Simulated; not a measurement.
All numbers below come from an electronic-structure code, DFT PBE, scalar-relativistic, plane waves, PAW. Settings: cutoff 420 eV, Γ-centred meshes spaced at most about 0.3 Å⁻¹, and about 0.25 Å⁻¹ or finer for metals (2π included), Gaussian smearing. No spin polarisation.

Temperature and zero-point effects are left out.

Compare these two cells of Al3H, each relaxed at this level.

1. Space group P6_322 (No. 182), hexagonal, a = 5.029 Å, c = 4.779 Å. Al is surrounded by 2 H at 2.07 Å; around H lie 6 Al at 2.07 Å.

2. Space group Pmmn (No. 59), orthorhombic, a = 2.869 Å, b = 8.576 Å, c = 4.396 Å. Around Al on a site of symmetry m lies 1 H at 1.96 Å; around Al on a site of symmetry mm2 lie 2 H at 1.93 Å; around H lie 4 Al at 1.93–1.96 Å.

**Question.** Which is lower in energy, and by how much?

**Answer.** Cell 2 is lower, by 53 meV/atom. Cell 1 has space group P6_322 (No. 182), 13.1 Å³/atom and no gap on its mesh; cell 2 has space group Pmmn (No. 59), 13.5 Å³/atom and no gap. Counting Al atoms around H (those within 1.25 times the shortest such distance or 1.15 times the sum of covalent radii), cell 1 has H 6 and cell 2 has H 4. The lower one is the more open, so pressure narrows the difference. Even the lower one lies +0.16 eV/atom against the reference forms of the elements (uncorrected), so neither is stable at this level. Origin: cell 1, invented; cell 2, invented, then shaken at random and relaxed again.

With hydrogen, zero-point motion can shift such differences by 10 meV/atom or more. Cells relaxed within their symmetry can be saddle points.
